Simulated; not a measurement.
Theory: DFT PBE, scalar-relativistic, plane waves, PAW. All cells share a 420 eV cutoff and Γ-centred k meshes spaced at most about 0.3 Å⁻¹ (2π included). No spin polarisation.

All energies are static (0 K, no zero-point motion).

Compare these two cells of HfSn₃S₈, each relaxed at this level.

A.

Space group P-3m1 (No. 164). a = 3.690 Å, b = 3.690 Å, c = 27.274 Å, α = 90.00°, β = 90.00°, γ = 120.00°
| atom | site | symmetry | x | y | z |
| --- | --- | --- | --- | --- | --- |
| Hf | 1b | -3m. | 0.0000 | 0.0000 | 0.5000 |
| Sn | 1a | -3m. | 0.0000 | 0.0000 | 0.0000 |
| Sn | 2c | 3m. | 0.0000 | 0.0000 | 0.2516 |
| S | 2d | 3m. | 0.3333 | 0.6667 | 0.0544 |
| S | 2d | 3m. | 0.3333 | 0.6667 | 0.3059 |
| S | 2d | 3m. | 0.3333 | 0.6667 | 0.5524 |
| S | 2d | 3m. | 0.3333 | 0.6667 | 0.8028 |

B.

Space group R-3m:H (No. 166). a = 7.470 Å, b = 7.470 Å, c = 18.144 Å, α = 90.00°, β = 90.00°, γ = 120.00°
```csv
atom,site,symmetry,x,y,z
Hf,3b,-3m,0.3333,0.6667,0.1667
Sn,9e,.2/m,0.5000,0.5000,0.0000
S,6c,3m,0.3333,0.6667,0.4131
S,18h,.m,0.4950,0.5050,0.2501
```

Question: Which form is favoured at zero pressure, and by what margin per atom?

Answer: A is lower, by 56 meV/atom. A has Hf and Sn ordered on cadmium iodide sites, space group P-3m1 (No. 164), 26.8 Å³/atom and a gap of 1.21 eV on its mesh; B has space group R-3m (No. 166), 24.4 Å³/atom and a gap of 0.72 eV. In A, Hf is surrounded by 6 S at 2.57 Å; Sn on a site of symmetry -3m is surrounded by 6 S at 2.60 Å; S on its first site is surrounded by 3 Sn at 2.60 Å; 4 more sites not described. In B, around Hf lie 6 S at 2.58 Å; around Sn lie 6 S at 2.60–2.61 Å; S on a site of symmetry 3m has 3 Sn at 2.60 Å; 1 more site not described. Both come from invented guesses.

Weakly bound directions are ill-defined at this level, which has no dispersion term (P-3m1), and this can change margins and order among such cells. These runs have no spin–orbit coupling, which can matter for Hf. Kohn–Sham gaps at this level usually fall short of measured ones. Cells relaxed within their symmetry can be saddle points.
